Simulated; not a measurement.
A relaxed cell of Zn3CdTe4 is given with its symmetry left out. The cell was found from a structure generator's guess, not taken from experiment.

These are results of DFT PBE, scalar-relativistic, plane waves, PAW, not measurements. Cutoff 420 eV, Γ-centred mesh, Gaussian smearing, no spin polarisation.

```xyz
8
Lattice="4.4381 0.0000 0.0000 0.0000 8.8985 0.0000 0.0000 0.0000 6.2938" Properties=species:S:1:pos:R:3 pbc="T T T"
Zn    0.0000    6.7468    0.0019
Zn    2.2190    0.0000    3.1525
Zn    0.0000    2.1517    0.0019
Cd    2.2190    4.4493    3.1519
Te    2.2190    6.7805    4.7800
Te    0.0000    0.0000    1.6211
Te    2.2190    2.1180    4.7800
Te    0.0000    4.4493    1.3921
```

The zero of energy is the elements' standard structures at the same level; no fitted shifts are applied.

**Question.** Find its symmetry and describe it.

**Answer.** Pmm2 (No. 25), with Zn and Cd ordered on zinc blende sites. Conventional cell: a = 4.438 Å, b = 8.899 Å, c = 6.294 Å. Zn on a site of symmetry m has 4 Te at 2.69 Å; Zn on a site of symmetry mm2 has 4 Te at 2.67–2.70 Å; Cd is surrounded by 4 Te at 2.83–2.84 Å; around Te on a site of symmetry m lie 3 Zn at 2.67–2.69 Å and 1 Cd at 2.84 Å; 2 more sites not described.

**Question.** How far does it lie from the elements in energy?

**Answer.** −0.459 eV/atom. Whether it is stable depends on the other phases of the system, which aren't compared here.

**Question.** Is it a metal?

**Answer.** No, the gap on the 6×4×4 mesh is 0.87 eV.

The last run used a 6×4×4 mesh (in the run's order of axes) for its 8-atom cell and Gaussian smearing of 0.02 eV. These runs have no spin–orbit coupling, which can matter for Te. Kohn–Sham gaps at this level usually fall short of measured ones. The missing spin–orbit coupling can work the other way here. The reference form of Te is held partly by dispersion forces, which this level lacks. A later test with randomly moved atoms came back to the same energy, though modes that don't fit the test's cell weren't probed.

Wall times with 8 atoms in the input, where recorded: PBE single point, 3.5 s; PBE cell relaxation, 20 s. They ran on 4 threads of Intel Xeon 6975P-C (Granite Rapids). Launch command: `dft run input.yaml --threads 4 --pin off --max-ram 8192MiB --backend cpu --events-out ev --progress --plain --runs-dir out`. This isn't a like-for-like benchmark. The hosts were shared, and the program was a development build.
